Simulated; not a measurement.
## Calculated with an electronic-structure code: LuCuGe, settings compared

Launch command:

```bash
dft run input.yaml --threads 1 --pin off --max-ram 2560MiB --backend cpu --events-out ev --progress --plain --runs-dir out
```

input.yaml:

```yaml
crystal:
  lattice:
    - [2.089711, 3.619481, 0.0]
    - [-2.089711, 3.619481, 0.0]
    - [0.0, 0.0, 7.124245]
  atoms:
    - { symbol: Ge, position: [0.3333, 0.3334, 0.75] }
    - { symbol: Ge, position: [0.6666, 0.6667, 0.25] }
    - { symbol: Cu, position: [0.3333, 0.3334, 0.25] }
    - { symbol: Cu, position: [0.6666, 0.6667, 0.75] }
    - { symbol: Lu, position: [0.0, 0.0, 0.0] }
    - { symbol: Lu, position: [0.0, 0.0, 0.5] }
  symmetry: { tolerance: 0.0003 }
kpoints:
  mp_grid: { grid: [5, 5, 3], shift: [0, 0, 0] }
magnetization:
  spin_polarized: false
scf:
  occupations: { method: fermi_dirac, width: 0.0103 }
hamiltonian:
  pseudopotentials: { kind: paw }
  xc: pbe
basis:
  ecutwfc: 420
output:
  forces: true
  stress: true
  eigenvalues: true
```

Origin of the cell: a known structure type with other elements, at an estimated volume, so it need not be a known compound.

Output of this run (shortened):

```
Warning: the atoms were moved onto the symmetric positions of the space group found under crystal.symmetry.tolerance 3.0e-4 (fractional; no operation is sought that the atoms, as they stand i […]
Pseudopotentials: kind: paw
Pseudopotential: Ge, paw, valence charge 14, recommended cutoff 420 eV (normal), Ge.paw
Pseudopotential: Cu, paw, valence charge 19, recommended cutoff 420 eV (normal), Cu.paw
Pseudopotential: Lu, paw, valence charge 25, recommended cutoff 420 eV (normal), Lu.paw
Functional definition: PBE
  exchange = pbe_x(kappa = kappa, mu = beta*pi^2/3)
  correlation = pbe_c(beta = beta)
Crystal: 6 atoms, lattice volume = 107.771 Å³
Basis set: ecut = 420 eV, 2057 PW (Γ), exchange–correlation on 60×60×96 points (8 copies of the dense FFT grid, shifted against one another)
Bands: 70, of which v1, the nominal top of the filled ones, is band 58 counted from 1 (57 counted from 0)
Symmetry: 24 space group operations
[… 8 lines left out …]
Initial density: superposition of atomic densities (neutral atoms: chi_scale 0, normalization atom), corrected by the library's trained network
Functional: x = pbe(κ = 0.804, μ = 0.219515), c = pbe(β = 0.066725)
SCF iter   1: F=—  HF=-51308.876204 eV  Δρ=5.05e-3  dr2=2.45e-2  defer=2
SCF iter   2: F=—  HF=-51308.871739 eV  Δρ=1.23e-3  dr2=2.52e-3  defer=49
SCF iter   3: F=—  HF=-51308.871159 eV  Δρ=7.28e-4  dr2=1.03e-3  defer=19
SCF iter   4: F=—  HF=-51308.871021 eV  Δρ=2.80e-4  dr2=6.92e-5  defer=19
SCF iter   5: F=—  HF=-51308.870950 eV  Δρ=1.59e-4  dr2=2.39e-5  defer=19
SCF iter   6: F=—  HF=-51308.870954 eV  Δρ=1.02e-4  dr2=6.31e-6  defer=19
SCF iter   7: F=—  HF=-51308.870952 eV  Δρ=1.47e-5  dr2=2.81e-7  defer=19
SCF iter   8: F=-51308.870952 eV  HF=-51308.870952 eV  Δρ=5.43e-6  dr2=2.51e-8
SCF 1 converged in 8 iterations: F = -51308.870952 eV  dr2 = 2.51e-8
SCF converged after 8 iterations
Free energy (F): -51308.870952 eV
Harris-Foulkes:  -51308.870952 eV  (|F-HF|=4.46e-8)
Internal energy: -51308.868336 eV  (E = F + TS)
E sigma→0 (E₀):  -51308.869644 eV
Entropy (-TS):   -0.002616 eV (-0.436 meV/atom)
Fermi energy:    15.147998 eV
--- Per-component energies (eV) ---
  E_band       = -842.513989
  E_kinetic    = 1665.343224
  E_local      = -25825.017135  (includes V_loc(G=0)·N_el)
  E_nonlocal   = 2764.914840
  E_hartree    = 11127.758234
  E_xc         = -770.870808
  E_vxc        = -882.779167  (∫ρ·V_xc dr)
  E_paw        = -22111.564458  (= ΣΔE_a)
  E_vpaw       = -820.492332  (= ΣTr[D̂ρ^β])
  E_aug_tail   = 0.001345  (compensation charges beyond the density's cutoff)
  E_ewald      = -18159.433579
  E_smearing   = -0.002616  (= −TS)
  Σ components = -51308.870952   (vs F -51308.870952, Δ=0.00e0)
--- Forces (eV/Å), atoms counted from 1 ---
  atom   1  Ge     0.000000     0.000000     0.000000
  atom   2  Ge     0.000000    -0.000000     0.000000
  atom   3  Cu     0.000000     0.000000     0.000000
  atom   4  Cu     0.000000    -0.000000     0.000000
  atom   5  Lu     0.000000    -0.000000     0.000000
  atom   6  Lu    -0.000000    -0.000000     0.000000
  max |Σ_I F_I| component: 3.70e-17 eV/Å
--- Stress (GPa, compression-positive) ---
        2.100020       0.000000       0.000000
       -0.000000       2.100020       0.000000
        0.000000       0.000000       0.936706
  P = ⅓ Tr σ = 1.7122 GPa (17.122 kbar)
```

The same input was run again with these changes:

1. `scf.algorithm` default → density_mixing; `basis.ecutrho_ratio` default → 8
2. `hamiltonian.xc` pbe → revpbe; `scf.mixing.preconditioner` default → kerker_dos
3. `scf.algorithm` default → direct_min
4. `kpoints.mp_grid.grid` [5, 5, 3] → [4, 4, 2]; `scf.occupations.width` 0.0103 → default; `scf.occupations.method` fermi_dirac → tetrahedron

| run | end | SCF iterations | P (GPa) | max force component (eV/Å) | moment (μB) | ΔE(σ→0) (meV/atom) |
| --- | --- | --- | --- | --- | --- | --- |
| base | converged | 8 | 1.71 | 0.000 | – | 0 |
| 1 | converged | 8 | 1.71 | 0.000 | – | 0.00 |
| 2 | converged | 13 | 3.92 | 0.000 | – | – |
| 3 | converged | 6 | 1.71 | 0.000 | – | 0.00 |
| 4 | converged | 9 | 1.54 | 0.000 | – | 5.68 |

Energies are compared only where functional, datasets, charge and starting cell are the same.

Not properties of the system: run 4 (too coarse or loose: `kpoints.mp_grid.grid` = [4, 4, 2]).

Caveats of the base run: no moments, though an odd count or open d shells may carry them; no spin-orbit coupling, though heavy elements are present; the k mesh is coarse if the cell is a metal.

Run 2: forces of this functional can be a tenth off on datasets made under PBE.
Run 4: forces and stress under tetrahedra may miss the slope of the energy.

The base run took 6.8 s on 1 thread of Intel(R) Xeon(R) Platinum 8375C CPU @ 2.90GHz (Ice Lake) (shared host), peak memory 0.49 GiB, from the program's own first density.
